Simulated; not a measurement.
# MoSe2 (P-3m1): a series of runs, part 2 of 2

**3. Single point, PBE+U, collinear spin, program default start**

input.yaml

```yaml
crystal:
  lattice:
    - [3.74927199, 0.0, 0.0]
    - [-1.874636, 3.24696479, 0.0]
    - [0.0, 0.0, 6.04835388]
  atoms:
    - { symbol: Mo, position: [0.0, 0.0, 0.0] }
    - { symbol: Se, position: [0.3333333333, 0.6666666667, 0.252] }
    - { symbol: Se, position: [0.6666666667, 0.3333333333, 0.748] }
hamiltonian:
  xc: pbe
  pseudopotentials: { kind: paw }
  hubbard: { sites: [{ species: Mo, l: d, u_eff: 3.0 }] }
magnetization:
  spin_polarized: true
kpoints:
  mp_grid: { grid: [6, 6, 3] }
scf:
  occupations: { method: gaussian, width: 0.05 }
output:
  forces: true
  stress: true
  eigenvalues: true
```

Potentials or basis: built-in PAW.

Launch:

```bash
$ dft run input.yaml --threads 2 --pin off --max-ram 5632MiB --backend cpu --events-out ev --progress --plain --runs-dir out
```

What it wrote:

```text
Warning: RAYON_NUM_THREADS=2 ignored (pool sized by the plan → 2); use --threads N
Mo: projections on atomic orbitals take those of the free atom [Ar 3d10] 4s2 4p6 4d5 5s1, of charge +0.00 (hamiltonian.pseudopotentials.projection_atoms); the dataset's partial waves leave at most 6.0e-6 of an orbital's norm unspanned inside its sphere
Se: projections on atomic orbitals take those of the free atom [Ar] 3d10 4s2 4p4, of charge +0.00 (hamiltonian.pseudopotentials.projection_atoms); the dataset's partial waves leave at most 2.3e-6 of an orbital's norm unspanned inside its sphere
band count auto-derived: 29 (N_el = 46.0; filled up to band 23; 28 by the electrons, moments and atoms)
Engine: dft, aarch64-unknown-linux-gnu
Pseudopotentials: kind: paw
Pseudopotential: Mo, paw, valence charge 14, recommended cutoff 420 eV (normal), Mo.paw
Pseudopotential: Se, paw, valence charge 16, recommended cutoff 420 eV (normal), Se.paw
Functional definition: PBE
  parameter kappa = 0.804
  parameter beta = 0.06672455060314922
  exchange = pbe_x(kappa = kappa, mu = beta*pi^2/3)
  correlation = pbe_c(beta = beta)
Crystal: 3 atoms, lattice volume = 73.631 Å³
Basis set: ecut = 420 eV, 1437 PW (Γ), exchange–correlation on 54×54×90 points (8 copies of the dense FFT grid, shifted against one another)
Bands: 29, of which v1, the nominal top of the filled ones, is band 23 counted from 1 (22 counted from 0)
Symmetry: 12 space group operations
Space group: P-3m1 (ITA 164), of the structure as read, at distance tolerance 4.2e-5 Å
k-points: 17 of 108
Non-local potential: Mo, projectors of the file, l = 0: 3, l = 1: 2, l = 2: 2, l = 3: 1
Non-local potential: Se, projectors of the file, l = 0: 2, l = 1: 2, l = 2: 3, l = 3: 1
PAW form: soft (Blöchl's): semilocal exchange-correlation on the pseudo side does not see the compensation charge
PAW one-centre angular grid: Mo, 590 points (default); XC on 64 Gauss nodes
PAW one-centre angular grid: Se, 590 points (default); XC on 64 Gauss nodes
Initial density: superposition of atomic densities (chi_scale 0.1, normalization cell, long waves kept (reshape's long-wave potential 0.04 eV rms))
Initial wavefunctions: pseudopotential atomic-orbital guess
Functional: x = pbe(κ = 0.804, μ = 0.2195149727645171), c = pbe(β = 0.06672455060314922)
SCF iter   1: F=—  HF=-15891.458141 eV  |F-HF|=—  |Δ(HF+E_count)|=         —  Δρ=2.14e-2 (↑2.14e-2 ↓2.14e-2)  dr2=1.65e0  dr2_m=0.00e0  M=0.000 μB ∫|m|=0.000 μB  β_m=0.30  ethr=3.10e-3  ⟨swp⟩=5.6  Hψ=1885  notcnv=0
preconditioner: auto → Resta (q_TF=auto, 2.523 Å⁻¹)  ε∞=5.8  [insulator: Δε(μ)=0.124 eV  Ē_g=8.393 eV  σ=0.050 eV  W_gap=0.61  n_scr=22 (ndim 8)  ℏωp=18.4 eV  f_vac=0.032  D(μ)=2.29/eV (n_scr^D=22)  ε∞_Penn≈5.8]
spin=Collinear: Resta preconditioning applied to the charge; magnetization (m = ρ↑ − ρ↓) channel mixes plain (no charge-response kernel on spin).
SCF iter   2: F=—  HF=-15888.396072 eV  |F-HF|=—  |Δ(HF+E_count)|=    3.06e0  Δρ=6.37e-2 (↑6.37e-2 ↓4.86e-2)  dr2=2.33e0  dr2_m=2.00e0  M=3.951 μB ∫|m|=3.995 μB  ethr=3.10e-3  ⟨swp⟩=2.0  Hψ=694  notcnv=0  defer=14
Mixer restart at iter 2: flushing history
SCF iter   3: F=—  HF=-15890.883221 eV  |F-HF|=—  |Δ(HF+E_count)|=         —  Δρ=2.12e-2 (↑2.12e-2 ↓2.08e-2)  dr2=7.29e-1  dr2_m=2.06e-1  M=2.236 μB ∫|m|=2.265 μB  β_m=0.30  ethr=3.10e-3  ⟨swp⟩=3.7  Hψ=1892  notcnv=0  defer=14
preconditioner: auto → Kerker (q_TF=auto, 2.523 Å⁻¹)  [metal: Δε(μ)=0.029 eV  Ē_g=8.381 eV  σ=0.050 eV  W_gap=0.30  n_scr=22 (ndim 8)  ℏωp=18.4 eV  f_vac=0.035  D(μ)=2.76/eV (n_scr^D=22)]
spin=Collinear: Kerker preconditioning applied to the charge; magnetization (m = ρ↑ − ρ↓) channel mixes plain (no charge-response kernel on spin).
SCF iter   4: F=—  HF=-15891.386887 eV  |F-HF|=—  |Δ(HF+E_count)|=   5.04e-1  Δρ=1.58e-2 (↑1.52e-2 ↓1.58e-2)  dr2=4.81e-1  dr2_m=1.07e-1  M=2.236 μB ∫|m|=2.300 μB  β_m=0.65  ethr=1.59e-3  ⟨swp⟩=1.9  Hψ=1306  notcnv=0  defer=37
SCF iter   5: F=—  HF=-15892.146680 eV  |F-HF|=—  |Δ(HF+E_count)|=   7.60e-1  Δρ=9.67e-3 (↑9.67e-3 ↓5.22e-3)  dr2=9.07e-2  dr2_m=3.46e-2  M=2.203 μB ∫|m|=3.015 μB  β_m=0.82  ethr=1.05e-3  ⟨swp⟩=2.0  Hψ=1351  notcnv=0  defer=38
SCF iter   6: F=—  HF=-15892.187211 eV  |F-HF|=—  |Δ(HF+E_count)|=   4.05e-2  Δρ=4.59e-3 (↑2.43e-3 ↓4.59e-3)  dr2=3.92e-2  dr2_m=3.43e-3  M=2.074 μB ∫|m|=3.240 μB  β_m=0.77  ethr=1.97e-4  ⟨swp⟩=2.7  Hψ=1677  notcnv=0  defer=42
SCF iter   7: F=—  HF=-15892.188954 eV  |F-HF|=—  |Δ(HF+E_count)|=   1.74e-3  Δρ=1.71e-3 (↑1.23e-3 ↓1.71e-3)  dr2=7.36e-3  dr2_m=5.23e-4  M=2.068 μB ∫|m|=3.351 μB  β_m=0.89  ethr=8.53e-5  ⟨swp⟩=2.5  Hψ=1660  notcnv=0  defer=40
SCF iter   8: F=—  HF=-15892.190330 eV  |F-HF|=—  |Δ(HF+E_count)|=   1.38e-3  Δρ=5.86e-4 (↑5.86e-4 ↓3.32e-4)  dr2=1.14e-3  dr2_m=6.48e-5  M=2.069 μB ∫|m|=3.401 μB  β_m=0.92  ethr=1.60e-5  ⟨swp⟩=2.6  Hψ=1613  notcnv=0  defer=40
SCF iter   9: F=—  HF=-15892.190635 eV  |F-HF|=—  |Δ(HF+E_count)|=   3.05e-4  Δρ=2.63e-4 (↑2.63e-4 ↓1.90e-4)  dr2=4.72e-4  dr2_m=6.51e-6  M=2.064 μB ∫|m|=3.420 μB  β_m=0.89  ethr=2.48e-6  ⟨swp⟩=2.0  Hψ=1683  notcnv=0  defer=40
SCF iter  10: F=—  HF=-15892.190671 eV  |F-HF|=—  |Δ(HF+E_count)|=   3.57e-5  Δρ=1.20e-4 (↑7.28e-5 ↓1.20e-4)  dr2=7.91e-5  dr2_m=2.80e-6  M=2.060 μB ∫|m|=3.428 μB  β_m=0.94  ethr=1.03e-6  ⟨swp⟩=2.1  Hψ=1680  notcnv=0  defer=40
SCF iter  11: F=—  HF=-15892.190701 eV  |F-HF|=—  |Δ(HF+E_count)|=   3.04e-5  Δρ=4.35e-5 (↑4.35e-5 ↓2.30e-5)  dr2=4.42e-6  dr2_m=3.70e-7  M=2.059 μB ∫|m|=3.424 μB  β_m=0.97  ethr=1.72e-7  ⟨swp⟩=2.0  Hψ=1181  notcnv=0  defer=40
SCF iter  12: F=—  HF=-15892.190705 eV  |F-HF|=—  |Δ(HF+E_count)|=   3.78e-6  Δρ=1.47e-5 (↑9.07e-6 ↓1.47e-5)  dr2=6.98e-7  dr2_m=3.04e-8  M=2.060 μB ∫|m|=3.423 μB  β_m=0.99  ethr=9.61e-9  ⟨swp⟩=2.0  Hψ=1224  notcnv=0  defer=40
SCF iter  13: F=-15892.190705 eV  HF=-15892.190705 eV  |F-HF|=2.02e-9  |Δ(HF+E_count)|=   2.02e-7  Δρ=2.63e-6 (↑2.63e-6 ↓2.41e-6)  dr2=2.92e-8  dr2_m=1.23e-9  M=2.060 μB ∫|m|=3.422 μB  ethr=2.17e-10  ⟨swp⟩=6.8  Hψ=4122  notcnv=0
SCF 1 converged in 13 iterations: F = -15892.190705 eV  dr2 = 2.92e-8
SCF converged after 13 iterations
Magnetization: 2.0596 μB (24.0298 up, 21.9702 down)
Absolute magnetization: 3.3900 μB (∫|ρ↑−ρ↓|, with the PAW one-centre terms)
Spin contamination: 0.4615 ħ² per cell (⟨S²⟩ above its minimum at these occupations)
Per-site moments (μB) at R_I (Å): [(2.1386171031949077, 1.09205981144676), (-0.265798777363666, 1.0920598114467601), (-0.2657987773636658, 1.09205981144676)]
Free energy (F): -15892.190705 eV
Harris-Foulkes:  -15892.190705 eV  (|F-HF|=2.02e-9)
Internal energy: -15892.188468 eV  (E = F + TS)
E sigma→0 (E₀):  -15892.189586 eV
Entropy (-TS):   -0.002237 eV (-0.746 meV/atom)
Fermi energy:    8.889591 eV
--- Per-component energies (eV) ---
  E_band       = -945.132002
  E_kinetic    = 674.197093
  E_local      = -6306.285214  (includes V_loc(G=0)·N_el)
  E_nonlocal   = -1045.638130
  E_hartree    = 2932.866746
  E_xc         = -389.716939
  E_vxc        = -422.306808  (∫ρ·V_xc dr)
  E_hubbard    = 2.229863  (on-site DFT+U / exact-exchange correction)
  E_vhub       = -2.875086  (the Hubbard potential's part of the band-sum identity)
  E_paw        = -7025.218204  (= ΣΔE_a)
  E_vpaw       = 292.040066  (= ΣTr[D̂ρ^β])
  E_aug_tail   = -0.001147  (compensation charges beyond the density's cutoff)
  E_ewald      = -4734.622536
  E_smearing   = -0.002237  (= −TS)
  E_closure    = 0.000000  (closes the sum)
  Σ components = -15892.190705   (vs F -15892.190705, Δ=0.00e0)
--- Forces (eV/Å), atoms counted from 1 ---
  atom   1  Mo    -0.00000000     0.00000000     0.00000000
  atom   2  Se     0.00000000    -0.00000000    -0.14962899
  atom   3  Se    -0.00000000     0.00000000     0.14962899
  max |Σ_I F_I| component: 2.31e-18 eV/Å
--- Stress (GPa, compression-positive) ---
       -1.476336       0.000000       0.000000
        0.000000      -1.476336       0.000000
        0.000000       0.000000      -1.833759
  P = ⅓ Tr σ = -1.5955 GPa (-15.955 kbar)
--- Band table (eV; the first three rows and the last of 34) ---
  k-point 0 ↑: bands = ["-52.5171", "-38.1812", "-38.1812", "-38.1810", "-38.1810", "-38.1701", "-38.1701", "-38.1695", "-38.1695", "-38.1637", "-38.1633", "-26.6848", "-26.6491", "-26.6491", "-4.2892", "-2.9349", "3.5691", "5.3929", "5.3929", "7.0857", "7.0857", "7.8252", "9.2337", "9.2337", "9.3991", "12.1285", "12.1285", "13.7832", "14.1097"]
  k-point 1 ↑: bands = ["-52.5173", "-38.1813", "-38.1813", "-38.1809", "-38.1809", "-38.1700", "-38.1700", "-38.1696", "-38.1696", "-38.1636", "-38.1634", "-26.6849", "-26.6491", "-26.6491", "-4.0864", "-3.2511", "4.1733", "5.4164", "5.4164", "7.0745", "7.0745", "7.3401", "8.7244", "9.0839", "9.0839", "12.4097", "12.4097", "14.4185", "15.2307"]
  k-point 2 ↑: bands = ["-52.5159", "-38.1811", "-38.1810", "-38.1810", "-38.1808", "-38.1702", "-38.1702", "-38.1695", "-38.1694", "-38.1636", "-38.1632", "-26.6817", "-26.6657", "-26.6529", "-4.0468", "-2.9359", "3.9463", "5.1271", "5.6624", "6.5105", "6.7471", "7.5000", "8.8044", "9.1245", "9.2478", "11.6973", "12.0880", "15.1216", "15.5684"]
  k-point 16 ↓: bands = ["-50.9131", "-38.2296", "-38.2293", "-38.2293", "-38.2290", "-38.2150", "-38.2150", "-38.2149", "-38.2145", "-38.2065", "-38.2065", "-24.9154", "-24.9154", "-24.8884", "-3.2073", "-3.2073", "5.3926", "5.3926", "5.4498", "6.5875", "6.9749", "6.9749", "11.8017", "12.0321", "12.0321", "13.0181", "13.0181", "16.3650", "17.0104"]
Occupation matrices written to <dir>
```

Wall time 3.2 s (2 threads of Arm Neoverse V2, shared host); peak memory 0.4 GiB.

What came out:

```
Free energy            : -15892.1907 eV
Pressure               : -1.6 GPa
Largest force          : 0.150 eV/Å
Band gap on the k mesh : none (metal or under the smearing width)
Net moment             : 2.06 μB per cell
Absolute moment        : 3.39 μB per cell
Site moments           : Mo +2.14; Se -0.27 μB
```

Forces on the atoms (eV/Å):
```
Mo   0.000  0.000  0.000
Se   0.000  0.000 -0.150
Se   0.000  0.000  0.150
```

Stress tensor (GPa, compression positive):
```
-1.48  0.00  0.00
 0.00 -1.48  0.00
 0.00  0.00 -1.83
```

Eigenvalues of the final occupation matrices:
```csv
site,spin,trace,eigenvalues
site 1,1,3.83,0.54 0.54 0.91 0.91 0.93
site 1,2,1.06,0.10 0.11 0.11 0.37 0.37
```

Caveat: the magnetic or orbital state may not be the lowest; this functional lacks dispersion, which binds the layers, so the pressure and a relaxed spacing across them are unreliable. The state reached can hang on the start; a lower one may exist.

**4. Single point, PBE+U, collinear spin, ferromagnetic start**

Changes to input.yaml since step 3:

```diff
@@ -6,3 +6,3 @@
   atoms:
-    - { symbol: Mo, position: [0.0, 0.0, 0.0] }
+    - { symbol: Mo, position: [0.0, 0.0, 0.0], spin: 1.0 }
     - { symbol: Se, position: [0.3333333333, 0.6666666667, 0.252] }
@@ -12,3 +12,3 @@
   pseudopotentials: { kind: paw }
-  hubbard: { sites: [{ species: Mo, l: d, u_eff: 3.0 }] }
+  hubbard: { sites: [{ species: Mo, l: d, u_eff: 5.0 }] }
 magnetization:
@@ -23 +23,5 @@
   eigenvalues: true
+  write_density: true
+  write_potential: true
+  elf: true
+  volumetric_format: npy
```

Launch:

```bash
$ dft run input.yaml --threads 2 --pin off --max-ram 5632MiB --backend cpu --events-out ev --progress --plain --runs-dir out
```

Run time: 4 s. Hardware: 2 threads of Arm Neoverse V2, shared host; peak memory 0.41 GiB.

It converged, with:

```yaml
Free_energy: -15890.8072 eV
Pressure: 0.8 GPa
Largest_force: 0.126 eV/Å
Band_gap_on_the_k_mesh: none (metal or under the smearing width)
Net_moment: 2.24 μB per cell
Absolute_moment: 3.79 μB per cell
Site_moments: Mo +2.36; Se -0.31 μB
```

Forces in eV/Å, atoms in the order of the input:
```
Mo   0.000  0.000  0.000
Se   0.000  0.000  0.126
Se   0.000  0.000 -0.126
```

Stress tensor (GPa, compression positive):
```
 1.29  0.00  0.00
 0.00  1.29  0.00
 0.00  0.00 -0.23
```

Levels at points of the mesh, in eV from the Fermi level:
Spin up:
| k point | band 20 | band 21 | band 22 | band 23 | band 24 | band 25 | band 26 | band 27 | band 28 | band 29 |
| --- | --- | --- | --- | --- | --- | --- | --- | --- | --- | --- |
| (0.00, 0.00, 0.00) | -2.18 | -2.18 | -1.39 | 0.56 | 0.56 | 0.72 | 3.38 | 3.38 | 5.08 | 5.40 |
| (0.00, -0.50, 0.00) | -2.74 | -1.88 | -1.75 | -1.60 | -1.02 | -0.82 | 3.26 | 3.79 | 6.29 | 6.75 |
Spin down:
| k point | band 20 | band 21 | band 22 | band 23 | band 24 | band 25 |
| --- | --- | --- | --- | --- | --- | --- |
| (0.00, 0.00, 0.00) | 0.20 | 0.20 | 0.38 | 3.34 | 3.34 | 3.74 |
| (0.00, -0.50, 0.00) | -1.88 | -1.82 | -1.25 | 2.78 | 4.35 | 4.57 |

Eigenvalues of the final occupation matrices:
| site | spin | trace | eigenvalues |
| --- | --- | --- | --- |
| site 1 | 1 | 3.97 | 0.56 0.56 0.95 0.95 0.96 |
| site 1 | 2 | 0.89 | 0.08 0.08 0.08 0.33 0.33 |

Caveat: the magnetic or orbital state may not be the lowest; this functional lacks dispersion, which binds the layers, so the pressure and a relaxed spacing across them are unreliable.

**5. The runs side by side**

```csv
level,spin,U,gap on the mesh (eV),pressure (GPa),moment (μB),largest force (eV/Å)
LDA+U,"non-collinear, random start, SOC",Mo d U = 5 eV,none,-5.2,-,0.33
PBE+U,"collinear, program default start",Mo d U = 3 eV,none,-1.6,2.06,0.15
PBE+U,"collinear, ferromagnetic start",Mo d U = 5 eV,none,0.8,2.24,0.13
```

Alike in all rows: task single point; potentials or basis built-in PAW; cell as given; k mesh 6 × 6 × 3; cutoff (eV) 420; smearing gaussian 0.05 eV.

The pressure there spans -5.2 GPa (LDA+U) to 0.8 GPa (PBE+U); a positive pressure means that this level wants a larger cell, a negative one a smaller.

Caveats: the magnetic or orbital state may not be the lowest; this functional lacks dispersion, which binds the layers, so the pressure and a relaxed spacing across them are unreliable (some runs); moments are unreliable in this version under spin-orbit coupling with a hybrid or U, so they aren't listed (some runs); the PAW data sets come from PBE, with cores solved anew for the run's functional, which leaves a small shift of forces and pressure (some runs); the thresholds are loose for stress (some runs).

Absolute energies hang on the potentials; compare differences alone.
